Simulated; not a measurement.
In LaN (rock salt type) the La atom of the primitive cell, with all its periodic images, is moved by 0.06 Å along [111].

```
CELL_PARAMETERS angstrom
0.00000 2.66000 2.66000
2.66000 0.00000 2.66000
2.66000 2.66000 0.00000
ATOMIC_POSITIONS crystal
La 0.00651 0.00651 0.00651
N 0.50000 0.50000 0.50000
```

Method: PBE0, plane waves, PAW datasets (generated soft set 1) (development build).

Cutoff 420 eV; exchange singularity: regularized; k-mesh 4×4×4 Γ-centred; Fermi–Dirac smearing of 0.05 eV; no spin polarisation; no spin–orbit coupling.

**Question.** What force results?

**Answer.** The force on it along the displacement is 0.2146 eV/Å, a force constant of -3.58 eV/Å². The cell stands under a pressure of -2.3 GPa, which shifts the constant from its value at the relaxed volume. It is negative: the force pushes the atom further, so on this mesh the structure is unstable along this displacement. On a mesh this coarse the force constant of so soft a mode can lie far from its converged value, in sign too.

```tsv
atom	Fx (eV/Å)	Fy (eV/Å)	Fz (eV/Å)
La1	0.1239	0.1239	0.1239
N2	-0.1239	-0.1239	-0.1239
```

Where the force pushes the moved atom further off its site, the soft mode may be real or faked by the k-mesh. The k-mesh is modest, so these values aren't fully converged in k.
